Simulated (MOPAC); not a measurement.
# PM7 on WSe2: a test of settings

Aim: start from a run with usual settings and see what each changed setting does to the results.

Method: PM7, atoms fixed, no spin polarisation, in MOPAC 23.2.5.

### 1 The starting structure

The structure is trigonal, space group P-3m1 (No. 164). The conventional cell has a = 3.328 Å, b = 3.328 Å, c = 30.722 Å, α = 90.00°, β = 90.00°, γ = 120.00°. W (site symmetry -3m) has 6 Se at 2.55 Å as nearest neighbours. Around Se (site symmetry 3m) lie 3 W at 2.55 Å.

Structure file:

```cif
data_structure
_symmetry_space_group_name_H-M 'P 1'
_symmetry_Int_Tables_number 1
_cell_length_a 3.3278
_cell_length_b 3.3278
_cell_length_c 30.7219
_cell_angle_alpha 90.000
_cell_angle_beta 90.000
_cell_angle_gamma 120.000
_cell_volume 294.65
loop_
_atom_site_label
_atom_site_type_symbol
_atom_site_fract_x
_atom_site_fract_y
_atom_site_fract_z
_atom_site_occupancy
W1 W 0.00000 0.00000 0.29295 1
Se1 Se 0.33333 0.66667 0.34740 1
Se2 Se 0.66667 0.33333 0.23850 1
```

The cell holds a single layer (1T monolayer) with vacuum along c; the form is built, and need not be the compound's stable one.

### 2 The reference run

The gap of PM6 and PM7 is a difference of Hartree-Fock-like orbital energies, with no screening; it often comes out too large, and it hangs on the parameters.

File run.mop:

```
PM7 1SCF GRADIENTS AUX(PRECISION=6) THREADS=1
crystal as a cluster of 3x3x1 conventional cells

W 0.000000 1 0.000000 1 9.000000 1
Se 0.000000 1 1.921333 1 10.672719 1
Se 1.663923 1 0.960667 1 7.327281 1
W -1.663923 1 2.882000 1 9.000000 1
Se -1.663923 1 4.803333 1 10.672719 1
Se 0.000000 1 3.842666 1 7.327281 1
W -3.327846 1 5.763999 1 9.000000 1
Se -3.327846 1 7.685332 1 10.672719 1
Se -1.663923 1 6.724666 1 7.327281 1
W 3.327846 1 -0.000000 1 9.000000 1
Se 3.327846 1 1.921333 1 10.672719 1
Se 4.991770 1 0.960667 1 7.327281 1
W 1.663923 1 2.882000 1 9.000000 1
Se 1.663923 1 4.803333 1 10.672719 1
Se 3.327846 1 3.842666 1 7.327281 1
W 0.000000 1 5.763999 1 9.000000 1
Se 0.000000 1 7.685332 1 10.672719 1
Se 1.663923 1 6.724666 1 7.327281 1
W 6.655693 1 -0.000000 1 9.000000 1
Se 6.655693 1 1.921333 1 10.672719 1
Se 8.319616 1 0.960667 1 7.327281 1
W 4.991770 1 2.882000 1 9.000000 1
Se 4.991770 1 4.803333 1 10.672719 1
Se 6.655693 1 3.842666 1 7.327281 1
W 3.327846 1 5.763999 1 9.000000 1
Se 3.327846 1 7.685332 1 10.672719 1
Se 4.991770 1 6.724666 1 7.327281 1
Tv 9.983539 1 -0.000000 1 0.000000 1
Tv -4.991770 1 8.645999 1 0.000000 1
```

Launch:

```console
$ mopac run.mop
```

Log (excerpt; [...] marks lines left out):

```text
[...]
           Empirical Formula: W9 Se18  =    27 atoms
[...]
     SCF FIELD WAS ACHIEVED
[...]
                                                       MOPAC v23.2.5 Linux
          FINAL HEAT OF FORMATION =      18143.37099 KCAL/MOL =   75911.86422 KJ/MOL
          Calculated Heat of Formation is very large, re-run using keyword 'CHECK'
          GRADIENT NORM           =       8887.15492          =       1710.33383 PER ATOM
          IONIZATION POTENTIAL    =          8.112235 EV
          HOMO LUMO ENERGIES (EV) =         -8.112 -3.431
          NO. OF FILLED LEVELS    =         81
          MOLECULAR WEIGHT        =       3075.9300         POINT GROUP:  C2
          SCF CALCULATIONS        =          1
          WALL-CLOCK TIME         =          1 MINUTE AND 8.516 SECONDS
          COMPUTATION TIME        =          1 MINUTE AND 8.519 SECONDS
[...]
                             CARTESIAN COORDINATES
   1    W        0.000000000     0.000000000     9.000000000
   2   Se        0.000000000     1.921333000    10.672719000
   3   Se        1.663923000     0.960667000     7.327281000
   4    W       -1.663923000     2.882000000     9.000000000
   5   Se       -1.663923000     4.803333000    10.672719000
   6   Se        0.000000000     3.842666000     7.327281000
   7    W       -3.327846000     5.763999000     9.000000000
   8   Se       -3.327846000     7.685332000    10.672719000
   9   Se       -1.663923000     6.724666000     7.327281000
  10    W        3.327846000    -0.000000000     9.000000000
  11   Se        3.327846000     1.921333000    10.672719000
  12   Se        4.991770000     0.960667000     7.327281000
  13    W        1.663923000     2.882000000     9.000000000
[...]
              NET ATOMIC CHARGES AND DIPOLE CONTRIBUTIONS
  ATOM NO.   TYPE          CHARGE      No. of ELECS.   s-Pop       p-Pop       d-Pop
    1          W           0.164671        5.8353     0.76573     1.54710     3.52250
    2         Se          -0.094486        6.0945     1.93113     4.16335
    3         Se          -0.085720        6.0857     1.93091     4.15481
    4          W           0.163166        5.8368     0.76565     1.54851     3.52267
    5         Se          -0.085974        6.0860     1.93095     4.15503
    6         Se          -0.094177        6.0942     1.93115     4.16303
    7          W           0.196590        5.8034     0.76475     1.52665     3.51200
    8         Se          -0.085881        6.0859     1.93065     4.15523
    9         Se          -0.086225        6.0862     1.93066     4.15556
   10          W           0.196407        5.8036     0.76482     1.52644     3.51234
   11         Se          -0.085038        6.0850     1.93060     4.15444
   12         Se          -0.086156        6.0862     1.93078     4.15538
[...]
 * JOB ENDED NORMALLY *
[...]
```

Run time: 69 s. Hardware: 1 thread of Arm Neoverse V2, shared host; peak memory 0.016 GiB.

Gap 4.68 eV. The 27 atoms of the cluster fold only a few k-points onto the zone centre, so gap and energy may not be converged in the cluster's size. The state is unphysical (a heat of formation of +672 kcal/mol an atom), so these numbers say nothing of the crystal.

### 3 Change: CUTOFP = 40

run.mop, as its differences from that of step 2:

```diff
@@ -1,2 +1,2 @@
-PM7 1SCF GRADIENTS AUX(PRECISION=6) THREADS=1
+PM7 1SCF CUTOFP=40 GRADIENTS AUX(PRECISION=6) THREADS=1
 crystal as a cluster of 3x3x1 conventional cells
```

Launch:

```console
$ mopac run.mop
```

Log (excerpt; [...] marks lines left out):

```text
[...]
           Empirical Formula: W9 Se18  =    27 atoms
[...]
     SCF FIELD WAS ACHIEVED
[...]
                                                       MOPAC v23.2.5 Linux
          FINAL HEAT OF FORMATION =      18143.41723 KCAL/MOL =   75912.05770 KJ/MOL
          Calculated Heat of Formation is very large, re-run using keyword 'CHECK'
          GRADIENT NORM           =       8887.08398          =       1710.32018 PER ATOM
          IONIZATION POTENTIAL    =          8.126373 EV
          HOMO LUMO ENERGIES (EV) =         -8.126 -3.446
          NO. OF FILLED LEVELS    =         81
          MOLECULAR WEIGHT        =       3075.9300         POINT GROUP:  C2
          SCF CALCULATIONS        =          1
          WALL-CLOCK TIME         =          1 MINUTE AND 7.172 SECONDS
          COMPUTATION TIME        =          1 MINUTE AND 7.173 SECONDS
[...]
              NET ATOMIC CHARGES AND DIPOLE CONTRIBUTIONS
  ATOM NO.   TYPE          CHARGE      No. of ELECS.   s-Pop       p-Pop       d-Pop
    1          W           0.164486        5.8355     0.76573     1.54713     3.52266
    2         Se          -0.093876        6.0939     1.93112     4.16275
    3         Se          -0.085693        6.0857     1.93091     4.15478
    4          W           0.162841        5.8372     0.76565     1.54864     3.52287
    5         Se          -0.085995        6.0860     1.93094     4.15505
    6         Se          -0.093606        6.0936     1.93114     4.16247
    7          W           0.195563        5.8044     0.76476     1.52726     3.51242
    8         Se          -0.085883        6.0859     1.93064     4.15524
    9         Se          -0.086286        6.0863     1.93065     4.15563
   10          W           0.195449        5.8046     0.76482     1.52698     3.51275
   11         Se          -0.084935        6.0849     1.93058     4.15435
   12         Se          -0.086200        6.0862     1.93077     4.15543
[...]
 * JOB ENDED NORMALLY *
[...]
```

Wall time 67 s (1 thread of Arm Neoverse V2, shared host); peak memory 0.016 GiB.

Against the reference run the gap moves by 0.00 eV and the energy by +0.1 meV/atom. The state is unphysical (a heat of formation of +672 kcal/mol an atom), so these numbers say nothing of the crystal.

### 4 Change: method = PM3

run.mop, as its differences from that of step 3:

```diff
@@ -1,2 +1,2 @@
-PM7 1SCF CUTOFP=40 GRADIENTS AUX(PRECISION=6) THREADS=1
+PM3 1SCF GRADIENTS AUX(PRECISION=6) THREADS=1
 crystal as a cluster of 3x3x1 conventional cells
```

Launch:

```console
$ mopac run.mop
```

Log:

```text
[... start of the log left out ...]
    19         W          6.6557     -0.0000      9.0000
    20        Se          6.6557      1.9213     10.6727
    21        Se          8.3196      0.9607      7.3273
    22         W          4.9918      2.8820      9.0000
    23        Se          4.9918      4.8033     10.6727
    24        Se          6.6557      3.8427      7.3273
    25         W          3.3278      5.7640      9.0000
    26        Se          3.3278      7.6853     10.6727
    27        Se          4.9918      6.7247      7.3273

 Se: (PM3): J. J. P. STEWART, J. COMP. CHEM. 12, 320-341 (1991).
 DATA ARE NOT AVAILABLE FOR ELEMENT NO. 74

          SOME ELEMENTS HAVE BEEN SPECIFIED FOR WHICH
          NO PARAMETERS ARE AVAILABLE.  CALCULATION STOPPED.

          Parameters for some elements are missing

           Empirical Formula: W9 Se18  =    27 atoms

 ******************************************************************************
 *                                                                            *
 *     Error and normal termination messages reported in this calculation     *
 *                                                                            *
 * Parameters for some elements are missing                                   *
 * JOB ENDED NORMALLY                                                         *
 *                                                                            *
 ******************************************************************************

 TOTAL JOB TIME:             0.01 SECONDS

 == MOPAC DONE ==
```

Wall time 0.04 s (1 thread of Arm Neoverse V2, shared host); peak memory 0.013 GiB.

The program refused the job: «Parameters for some elements are missing».

### 5 Change: CUTOFP = 10

run.mop, as its differences from that of step 4:

```diff
@@ -1,2 +1,2 @@
-PM3 1SCF GRADIENTS AUX(PRECISION=6) THREADS=1
+PM7 1SCF CUTOFP=10 GRADIENTS AUX(PRECISION=6) THREADS=1
 crystal as a cluster of 3x3x1 conventional cells
```

Launch:

```console
$ mopac run.mop
```

Log (excerpt; [...] marks lines left out):

```text
[...]
           Empirical Formula: W9 Se18  =    27 atoms
[...]
     SCF FIELD WAS ACHIEVED
[...]
                                                       MOPAC v23.2.5 Linux
          FINAL HEAT OF FORMATION =      18143.57830 KCAL/MOL =   75912.73161 KJ/MOL
          Calculated Heat of Formation is very large, re-run using keyword 'CHECK'
          GRADIENT NORM           =       8889.84993          =       1710.85249 PER ATOM
          IONIZATION POTENTIAL    =          7.925174 EV
          HOMO LUMO ENERGIES (EV) =         -7.925 -3.223
          NO. OF FILLED LEVELS    =         81
          MOLECULAR WEIGHT        =       3075.9300         POINT GROUP:  C2
          SCF CALCULATIONS        =          1
          WALL-CLOCK TIME         =     58.187 SECONDS
          COMPUTATION TIME        =     58.184 SECONDS
[...]
              NET ATOMIC CHARGES AND DIPOLE CONTRIBUTIONS
  ATOM NO.   TYPE          CHARGE      No. of ELECS.   s-Pop       p-Pop       d-Pop
    1          W           0.160909        5.8391     0.76560     1.54879     3.52470
    2         Se          -0.074973        6.0750     1.93073     4.14424
    3         Se          -0.085758        6.0858     1.93070     4.15506
    4          W           0.170548        5.8295     0.76578     1.54342     3.52025
    5         Se          -0.084160        6.0842     1.93068     4.15348
    6         Se          -0.082245        6.0822     1.93118     4.15106
    7          W           0.155506        5.8445     0.76552     1.55273     3.52624
    8         Se          -0.084376        6.0844     1.93085     4.15352
    9         Se          -0.083242        6.0832     1.93047     4.15277
   10          W           0.195242        5.8048     0.76506     1.52735     3.51234
   11         Se          -0.086934        6.0869     1.93063     4.15631
   12         Se          -0.075727        6.0757     1.93070     4.14503
[...]
 * JOB ENDED NORMALLY *
[...]
```

It took 58 s on 1 thread of Arm Neoverse V2, shared host; peak memory 0.015 GiB.

Against the reference run the gap moves by +0.02 eV and the energy by +0.3 meV/atom. The state is unphysical (a heat of formation of +672 kcal/mol an atom), so these numbers say nothing of the crystal.

(Part 1 of 2 ends here.)
